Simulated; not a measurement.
The elements of this relaxed trial crystal are hidden behind letters.

```
lattice vectors (Å)
   2.1408    1.2360   14.0025
  -2.1408    1.2360   14.0025
   0.0000   -2.4720   14.0025
fractional positions
X 0.9998 0.9998 0.9998
Z 0.2524 0.2524 0.2524
Z 0.7473 0.7473 0.7473
Z 0.4999 0.4999 0.4999
Q 0.9415 0.9415 0.9415
Q 0.1890 0.1890 0.1890
Q 0.6837 0.6837 0.6837
Q 0.4365 0.4365 0.4365
```

These are results of DFT PBE, scalar-relativistic, plane waves, PAW, not measurements. Plane waves to 420 eV, a 6×6×6 mesh through Γ for the 8-atom cell and 0.02 eV Gaussian smearing; no spin polarisation.

| Quantity | Value |
| --- | --- |
| Space group | R3m (No. 160) |
| Conventional cell | a = 4.282 Å, c = 42.008 Å |
| Volume per atom | 27.79 Å³ |
| Density | 5.34 g/cm³ |
| Formation energy | −0.415 eV/atom |
| Gap on the 6×6×6 mesh of the 8-atom cell | 1.45 eV |

Energies are uncorrected and count from the elements' standard states at the same level.

Q: X is an s-block element of period 2, Z is a d-block element of period 4 and Q is a p-block element of period 5. Which elements are they?

A: X = Be, Z = Zn, Q = Te, so the formula is BeZn3Te4. Density times volume gives a mean mass of 5.34 × 27.79/1.6605 = 89.4 u per atom, and this set has 89.4 u. Among the elements that the hints allow, noble gases aside, only these give it. Around Be lie 4 Te at 2.45–2.58 Å; Zn on its first site is surrounded by 4 Te at 2.65–2.66 Å; Te on its first site has 1 Be at 2.45 Å and 3 Zn at 2.65 Å; 5 more sites not described.

Spin–orbit coupling, which can matter for Te, is left out. Kohn–Sham gaps at this level usually fall short of measured ones. The missing spin–orbit coupling can work the other way here. Symmetry constrained the relaxation, so the result can be a saddle point. Another cell of the same search, in I-42m, lies 18 meV/atom lower, so this cell isn't the stable form at this level.

Time and hardware: 3 of the runs behind this (PBE cell relaxation; inputs of 8 atoms) needed 68 to 91 s of wall time each, on one thread of Intel Xeon 6975P-C (Granite Rapids). Launch command: `dft run input.yaml --threads 1 --pin off --max-ram 2560MiB --backend cpu --events-out ev --progress --plain --runs-dir out`. The hosts were shared with other jobs. The program was a development build.
